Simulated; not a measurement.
Method: DFT PBE, scalar-relativistic, plane waves, PAW. The final run on the 10-atom cell used 420 eV, a Γ-centred 12×12×2 mesh, 0.10 eV smearing and no spin polarisation.

The zero of energy is the elements' standard structures at the same level; no fitted shifts are applied.

Question: Suggest a trial structure for a trigonal metal made of Mg and S, with a formation energy near −0.46 eV/atom and a density near 1.91 g/cm³, in a cell of 10 atoms. Its symmetry should be P-3m1 (No. 164).

Answer: Mg4S, space group P-3m1 (No. 164). Around Mg on a site of symmetry 3m lie 6 Mg at 3.20–3.21 Å and 6 Mg at 3.50 Å; Mg on a second site of symmetry 3m has 6 Mg at 3.20–3.21 Å and 6 Mg at 3.50 Å; Mg on a site of symmetry -3m is surrounded by 6 S at 2.55 Å; S is surrounded by 6 Mg at 2.55 Å; 2 more sites not described.

```
CELL_PARAMETERS angstrom
3.50069 0.00000 0.00000
-1.75035 3.03169 0.00000
0.00000 0.00000 21.17958
ATOMIC_POSITIONS crystal
Mg 0.00000 0.00000 0.73513
Mg 0.66667 0.33333 0.61795
Mg 0.00000 0.00000 0.00000
Mg 0.66667 0.33333 0.14712
Mg 0.33333 0.66667 0.85288
Mg 0.00000 0.00000 0.26487
Mg 0.33333 0.66667 0.38205
Mg 0.00000 0.00000 0.50000
S 0.33333 0.66667 0.07358
S 0.66667 0.33333 0.92642
```

| Property | Result |
| --- | --- |
| Volume per atom | 22.48 Å³ |
| Density | 1.91 g/cm³ |
| Formation energy | −0.46 eV/atom |
| Gap on the 12×12×2 mesh of the 10-atom cell | 0 eV (a metal) |

The cell was found from a proposed guess, not taken from experiment. The answer needn't be unique; the calculation gave this one.

The reference form of S is held partly by dispersion forces, which this level lacks. A later test with randomly moved atoms ended 3 meV/atom higher, in P-3m1 at a loose tolerance, which is no clear verdict on its stability.

Of two of the runs behind this (PBE cell relaxation; inputs of 10 atoms), the shorter took 35 s of wall time and the longer 3.7 min, on one thread of AMD EPYC (Zen 3). Launch command: `dft run input.yaml --threads 1 --pin off --max-ram 2560MiB --backend cpu --events-out ev --progress --plain --runs-dir out`. The hosts were shared, so the times are rough. The program was a development build.
